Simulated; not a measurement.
# K2NaAlH6: further runs on the relaxed cell

One table from this session's results is given with a row withheld; the runs are named, their logs left out.

Method: DFT PBE, scalar-relativistic, plane waves, PAW.

1 further run of the same task is left out (set aside as unsound or not needed).

### Starting point

Symmetry: Fm-3m, No. 225, cubic system. The conventional cell has a = 8.124 Å, b = 8.124 Å, c = 8.124 Å, α = 90.00°, β = 90.00°, γ = 90.00°. K (site symmetry -43m) has 12 H at 2.88 Å as nearest neighbours. Around Na (site symmetry m-3m) lie 6 H at 2.28 Å. Al (site symmetry m-3m) has 6 H at 1.78 Å as nearest neighbours. Around H (site symmetry 4mm) lie 1 Al at 1.78 Å and 1 Na at 2.28 Å.

As a file:

```xyz
10
Lattice="0.0000 4.0619 4.0619 4.0619 0.0000 4.0619 4.0619 4.0619 0.0000" Properties=species:S:1:pos:R:3 pbc="T T T"
K     2.0309    2.0309    2.0309
K     6.0928    6.0928    6.0928
Na    4.0619    4.0619    4.0619
Al    0.0000    0.0000    0.0000
H     4.0619    1.7780    4.0619
H     6.3457    4.0619    4.0619
H     4.0619    6.3457    4.0619
H     1.7780    4.0619    4.0619
H     4.0619    4.0619    6.3457
H     4.0619    4.0619    1.7780
```

It goes back to an entry of the Materials Project, which need not be the stable form.

This cell was relaxed beforehand with the same method: volume 13.40 Å³/atom, gap on the mesh 2.35 eV.

The first run:

Input file input.yaml:

```yaml
crystal:
  lattice:
    - [0.0, 4.0618618019, 4.0618618019]
    - [4.0618618019, 0.0, 4.0618618019]
    - [4.0618618019, 4.0618618019, 0.0]
  atoms:
    - { symbol: K, position: [0.25, 0.25, 0.25] }
    - { symbol: K, position: [0.75, 0.75, 0.75] }
    - { symbol: Na, position: [0.5, 0.5, 0.5] }
    - { symbol: Al, position: [0.0, 0.0, 0.0] }
    - { symbol: H, position: [0.2188627539, 0.7811372461, 0.2188627539] }
    - { symbol: H, position: [0.2188627539, 0.7811372461, 0.7811372461] }
    - { symbol: H, position: [0.7811372461, 0.2188627539, 0.7811372461] }
    - { symbol: H, position: [0.7811372461, 0.2188627539, 0.2188627539] }
    - { symbol: H, position: [0.7811372461, 0.7811372461, 0.2188627539] }
    - { symbol: H, position: [0.2188627539, 0.2188627539, 0.7811372461] }
basis:
  ecutwfc: 420
kpoints:
  mp_grid: { grid: [6, 6, 6] }
hamiltonian:
  xc: pbesol
scf:
  occupations: { method: gaussian, width: 0.02 }
output:
  forces: true
  stress: true
  eigenvalues: true
relax:
  adjacent_minimum: "off"
  f_tol: 0.005
  max_steps: 50
  cell: { stress_tol: 0.05 }
```

Launch:

```console
> dft run input.yaml --threads 4 --pin off --max-ram 10240MiB --backend cpu --events-out ev --progress --plain --runs-dir out
```

Among the steps run: The cell under PBEsol; Relaxing with PBE+D3(BJ); The cell under LDA.

One table of the session follows, with a row left open; its other results are not shown here.

| functional | a (Å) | b (Å) | c (Å) | volume (Å³/atom) | gap on the mesh (eV) |
| --- | --- | --- | --- | --- | --- |
| PBE | 5.744 | 5.744 | 5.744 | 13.40 | 2.35 |
| PBEsol | ? | ? | ? | ? | ? |
| PBE+D3(BJ) | 5.638 | 5.638 | 5.638 | 12.67 | 2.54 |
| LDA | 5.555 | 5.555 | 5.555 | 12.12 | 2.24 |

Q: Estimate the row for PBEsol from the others.

**Answer.** a (Å): 5.664; b (Å): 5.664; c (Å): 5.664; volume (Å³/atom): 12.85; gap on the mesh (eV): 2.26. In the column «a (Å)» it lies between PBE+D3(BJ) (5.638) and PBE (5.744).

The volumes rise in the order LDA, PBE+D3(BJ), PBEsol, PBE, over 10.6 %.

Wall times with 10 atoms in the input, where recorded: PBE+D3(BJ) cell relaxation, 5.2 s; PBEsol cell relaxation, 5.6 s; PBE cell relaxation, 5.8 s; LDA cell relaxation, 8 s. They ran on 4 threads of Arm Neoverse V1. This isn't a like-for-like benchmark. The hosts were shared, and the program was a development build.
